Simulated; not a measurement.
The calculation used an electronic-structure code, DFT PBE, scalar-relativistic, plane waves, PAW. Settings: cutoff 420 eV, Γ-centred meshes spaced at most about 0.3 Å⁻¹, and about 0.25 Å⁻¹ or finer for metals (2π included), Gaussian smearing. No spin polarisation.

Temperature and zero-point effects are left out.

Question: Order these relaxed structures of ScInSbP₃ by energy, lowest first, with the energy over the lowest of them.
A.

```xyz
6
Lattice="5.0001 0.0000 0.0000 0.0000 5.0001 0.0000 0.0000 0.0000 5.7614" Properties=species:S:1:pos:R:3 pbc="T T T"
Sc    0.0000    0.0000    0.0000
In    2.5001    2.5001    2.8807
Sb    0.0000    0.0000    2.8807
P     0.0000    2.5001    0.0000
P     2.5001    0.0000    0.0000
P     2.5001    2.5001    0.0000
```

B.

```xyz
6
Lattice="4.9772 0.0000 0.0000 -2.4886 4.3104 0.0000 0.0000 0.0000 6.7240" Properties=species:S:1:pos:R:3 pbc="T T T"
Sc    0.0000    0.0000    3.3620
In    2.4886    1.4368    3.3620
Sb    0.0000    0.0000    0.0000
P     0.0000    2.8736    1.1442
P     0.0000    2.8736    5.5799
P     0.0000    2.8736    3.3620
```

C.

```xyz
6
Lattice="5.3159 0.0000 0.0000 -2.6579 4.6037 0.0000 0.0000 0.0000 5.8317" Properties=species:S:1:pos:R:3 pbc="T T T"
Sc    2.6579    1.5346    0.0000
In    0.0000    3.0691    2.9159
Sb    0.0000    0.0000    2.9159
P    -1.4759    3.9212    0.0000
P     0.0000    1.3649    0.0000
P     1.4759    3.9212    0.0000
```

Answer: A (0 meV/atom), C (48 meV/atom), B (327 meV/atom). Forms: A P4/mmm; C P-6m2; B P-6m2. Counting P or Sb atoms around In and Sc (for each partner element, those within 1.25 times its shortest distance or 1.15 times the sum of covalent radii, where it is the nearest in units of that sum or under 1.3): A has Sc 6, In 6; C has Sc 6, In 3; B has Sc 5, In 3. C holds P–P units of three or more atoms (shortest 2.36 Å); B holds P–P chains (shortest 2.22 Å) (bonds between like non-metal atoms; other contacts aren't counted). All come from invented guesses. The lowest form computed isn't among them: it has space group P-6m2 (No. 187), 22.4 Å³/atom and lies 189 meV/atom below the best shown.

These runs have no spin–orbit coupling, which can matter for Sb. Cells relaxed within their symmetry can be saddle points. Some structure types and database cells were kept out of the candidates from the start, so a known form may be missing.
